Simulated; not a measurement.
Level of theory: DFT PBE, scalar-relativistic, plane waves, PAW. Settings: cutoff 420 eV, Γ-centred meshes spaced at most about 0.3 Å⁻¹, and about 0.25 Å⁻¹ or finer for metals (2π included), Gaussian smearing. No spin polarisation.

All energies are static (0 K, no zero-point motion).

Question: Order these relaxed structures of Sn4P by energy, lowest first, with the energy over the lowest of them.
A.

```
Sn P
1.0
    -3.30796    3.30796    3.30796
     3.30796   -3.30796    3.30796
     3.30796    3.30796   -3.30796
Sn P
4 1
Direct
  0.00000 0.00000 0.50000
  0.50000 0.00000 0.00000
  0.50000 0.50000 0.50000
  0.00000 0.50000 0.00000
  0.00000 0.00000 0.00000
```

B.

```
Sn P
1.0
     5.61848    0.00000    0.00000
     0.00000    5.61848    0.00000
     0.00000    0.00000    5.61848
Sn P
4 1
Direct
  0.50000 0.50000 0.50000
  0.00000 0.50000 0.50000
  0.50000 0.00000 0.50000
  0.50000 0.50000 0.00000
  0.00000 0.00000 0.00000
```

Answer: A (0 meV/atom), B (735 meV/atom). Forms: A Im-3m; B Pm-3m. Counting Sn atoms around P (those within 1.25 times the shortest such distance or 1.15 times the sum of covalent radii, 1.27 where that leaves under three; a plus sign parts nearer from farther groups; the shortest distance is added where it exceeds 1.18 times the sum of covalent radii): A has P 8; B has P 12+8 from 4.0 Å. Both come from invented guesses. The lowest form computed isn't among them: it has space group P-3m1 (No. 164), 27.0 Å³/atom and lies 188 meV/atom below the best shown. Even the lowest of the cells shown lies +0.24 eV/atom against the elements.

P stands nearly free of neighbours here, and without spin polarisation the energy of such atoms comes out too high. Cells relaxed within their symmetry can be saddle points. Some types were kept out of the candidates beforehand, so the set may lack a known form.
